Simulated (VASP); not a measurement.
**Si4HO8 (a cell with a defect): single point with r2SCAN**

Crystal: Si4HO8 (a cell with a defect).

```
Si O H
1.0
     7.40000    0.00000    0.00000
     0.00000    7.40000    0.00000
     0.00000    0.00000    7.40000
Si O H
8 16 2
Direct
  0.00000 0.00000 0.00000
  0.00000 0.50000 0.50000
  0.50000 0.50000 0.00000
  0.50000 0.00000 0.50000
  0.75000 0.25000 0.75000
  0.25000 0.25000 0.25000
  0.25000 0.75000 0.75000
  0.75000 0.75000 0.25000
  0.12500 0.12500 0.12500
  0.87500 0.37500 0.62500
  0.37500 0.62500 0.87500
  0.62500 0.87500 0.37500
  0.37500 0.87500 0.62500
  0.87500 0.62500 0.37500
  0.62500 0.37500 0.87500
  0.12500 0.62500 0.62500
  0.87500 0.87500 0.12500
  0.37500 0.12500 0.37500
  0.37500 0.37500 0.12500
  0.87500 0.12500 0.87500
  0.62500 0.12500 0.62500
  0.12500 0.87500 0.87500
  0.12500 0.37500 0.37500
  0.62500 0.62500 0.12500
  0.45608 0.50000 0.50000
  0.54392 0.50000 0.50000
```

The cell was built by a generator and needn't be a form met in nature.

```json
{"Program": "VASP 6.6.1", "Task": "single point", "Functional": "r2SCAN", "Potentials or basis": "VASP PAW PBE potentials, release 64 (Si, O, H)", "Cutoff": "450 eV", "k mesh": "2 × 2 × 2", "Occupations": "gaussian, width 0.02 eV", "Spin": "no spin polarisation"}
```

| Item | Value |
| --- | --- |
| Largest force | 4.572 eV/Å |
| Band gap on the k mesh | 6.26 eV, indirect (least direct gap 6.28 eV) |

Forces on the atoms (eV/Å):
```
Si   0.000  0.000  0.000
Si   0.000  0.000  0.000
Si   0.000  0.000  0.000
Si   0.000  0.000  0.000
Si  -0.054 -0.034  0.034
Si   0.054 -0.034 -0.034
Si   0.054  0.034  0.034
Si  -0.054  0.034 -0.034
O   -0.006  0.004  0.004
O    0.019  0.021 -0.021
O   -0.022  0.009  0.020
O    0.022  0.020 -0.009
O   -0.022  0.020  0.009
O    0.019 -0.021  0.021
O    0.022 -0.009  0.020
O   -0.019 -0.021 -0.021
O    0.006 -0.004  0.004
O   -0.022 -0.020 -0.009
O   -0.022 -0.009 -0.020
O    0.006  0.004 -0.004
O    0.022 -0.020  0.009
O   -0.006 -0.004 -0.004
O   -0.019  0.021  0.021
O    0.022  0.009 -0.020
H   -4.572  0.000  0.000
H    4.572  0.000  0.000
```

Levels at points of the mesh, in eV from the valence-band top:
```csv
k point,band 63,band 64,band 65,band 66,band 67,band 68
"(0.00, 0.00, 0.00)",-0.02,-0.02,-0.02,6.26,8.64,8.83
"(0.50, 0.00, 0.00)",-0.40,-0.37,-0.37,6.94,7.41,9.16
"(0.00, 0.50, 0.00)",-0.39,-0.38,-0.38,7.01,7.40,8.99
"(0.50, 0.50, 0.00)",-0.26,-0.25,-0.25,7.68,7.82,7.88
"(0.00, 0.50, 0.50)",-0.27,-0.25,-0.24,7.81,7.81,7.89
"(0.50, 0.50, 0.50)",-0.02,-0.01,0.00,8.11,8.36,8.36
```

Wall time 22 min on 1 thread of Intel(R) Xeon(R) Platinum 8488C (Sapphire Rapids), with other jobs on the host, peak memory 0.46 GiB.

Caveat: the k mesh is coarse (spacing up to 0.42 Å⁻¹), so the values aren't converged; the PAW data sets were made with another functional, which shifts forces and pressure a little. r2SCAN opens gaps a little over a GGA but as a rule still falls short of measured ones.
